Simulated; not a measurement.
Method: DFT PBE, scalar-relativistic, plane waves, PAW. All cells share a 420 eV cutoff and Γ-centred k meshes spaced at most about 0.3 Å⁻¹ (about 0.25 or finer for metals, 2π included). No spin polarisation.

Formation energies are uncorrected and refer to the elements' standard structures at the same level (Cl₂ as a molecule).

All energies are static (0 K, no zero-point motion). Only the structures computed here compete, so a lower one can exist. Kohn–Sham gaps at this level usually fall short of measured ones.

A search for InAg4Cl3 gave 6 distinct relaxed structures. Coordination counts Cl atoms around Ag and In (those within 1.25 times the shortest such distance or 1.15 times the sum of covalent radii; a plus sign parts nearer from farther groups; the shortest distance is added where it is long for a bond; a slash parts the counts of unlike sites). Cells relaxed within their symmetry can be saddle points.

Q: What is the best candidate for InAg4Cl3?

A: The one with space group R3m (No. 160), reached from: random cell. It has a = 7.432 Å, c = 15.340 Å, 30.6 Å³/atom, a gap of 2.26 eV on the mesh. In is surrounded by 3 Cl at 2.83 Å; Ag on a site of symmetry 3m has 3 Cl at 2.75 Å and 3 Ag at 2.76 Å; around Ag on a site of symmetry m lie 2 Cl at 2.68 Å and 3 Ag at 2.76–2.78 Å; Cl is surrounded by 3 Ag at 2.68–2.75 Å and 1 In at 2.83 Å. Its energy over the elements is −0.365 eV/atom. A negative formation energy is needed for stability but isn't enough: competing phases decide. An observed structure of this formula, if there is one, may be missing.

```cif
data_structure
_symmetry_space_group_name_H-M 'R3m:H'
_symmetry_Int_Tables_number 160
_cell_length_a 7.4325
_cell_length_b 7.4325
_cell_length_c 15.3401
_cell_angle_alpha 90.000
_cell_angle_beta 90.000
_cell_angle_gamma 120.000
_cell_volume 733.88
loop_
_atom_site_label
_atom_site_type_symbol
_atom_site_symmetry_multiplicity
_atom_site_Wyckoff_symbol
_atom_site_fract_x
_atom_site_fract_y
_atom_site_fract_z
_atom_site_occupancy
In1 In 3 a 0.33333 0.66667 0.86133 1
Ag1 Ag 3 a 0.33333 0.66667 0.19314 1
Ag2 Ag 9 b 0.20846 0.79154 0.33937 1
Cl1 Cl 9 b 0.17025 0.82975 0.07758 1
```

Q: How much higher is the P3m1 structure with 35.2 Å³/atom and coordination In 3, Ag 1/3 (reached from: random cell)?

A: 80 meV/atom. Its gap on the mesh is 0.95 eV.

Q: How much higher is the Pmmm structure with 24.3 Å³/atom and coordination In 6 from 3.9 Å, Ag 2+2 (reached from: random cell)?

A: 101 meV/atom. It has no gap on its mesh.
